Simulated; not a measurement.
## Two states of LaNiAsO

```
La Ni As O
1.0
     4.06845    0.00000    0.00000
     0.00000    4.06845    0.00000
     0.00000    0.00000    8.81264
La Ni As O
2 2 2 2
Cartesian
  1.0171 1.0171 1.2473
  3.0513 3.0513 7.5653
  3.0513 1.0171 4.4063
  1.0171 3.0513 4.4063
  1.0171 1.0171 5.7388
  3.0513 3.0513 3.0738
  3.0513 1.0171 0.0000
  1.0171 3.0513 0.0000
```

Method: r2SCAN, with U_eff = 6.45 eV on Ni d (all-electron-ortho-atomic projectors); PAW, plane waves to 500 eV, 5×5×2 (shifted by 0.5, 0.5, 0 steps) mesh, fermi-dirac occupations (width 0.0848 eV), atoms fixed.

State A: Ni3 up, Ni4 up (collinear spin). State B: Ni3 up, Ni4 down (collinear spin).

**Question.** Compare the two self-consistent states.

**Answer.** State A is lower by 9.3 meV an atom at zero smearing; in free energy at this smearing B lies +8.5 meV an atom from A. So small a gap isn't resolved on this mesh where a state is a metal.

| state | free energy (meV/atom) | largest moment in a small sphere (μB) | net moment (μB/cell) | gap on mesh (eV) | pressure (GPa) | largest force (eV/Å) |
| --- | --- | --- | --- | --- | --- | --- |
| A | 0.0 | 0.97 | 1.88 | metal | 1.1 | 0.53 |
| B | 8.5 | 1.05 | 0.39 | metal | 1.1 | 0.62 |

Origin: a known structure type with other elements, at an estimated volume, so it need not be a known compound. Caveats: the state breaks the symmetry of the cell; another magnetic order, which this cell may not hold, can open a gap; the k mesh is coarse if the cell is a metal.

Run times: of two timed runs behind this (inputs of 8 atoms), the shorter took 2.9 min of wall time and the longer 3.4 min, on one thread (processor not recorded). The program was a development build.
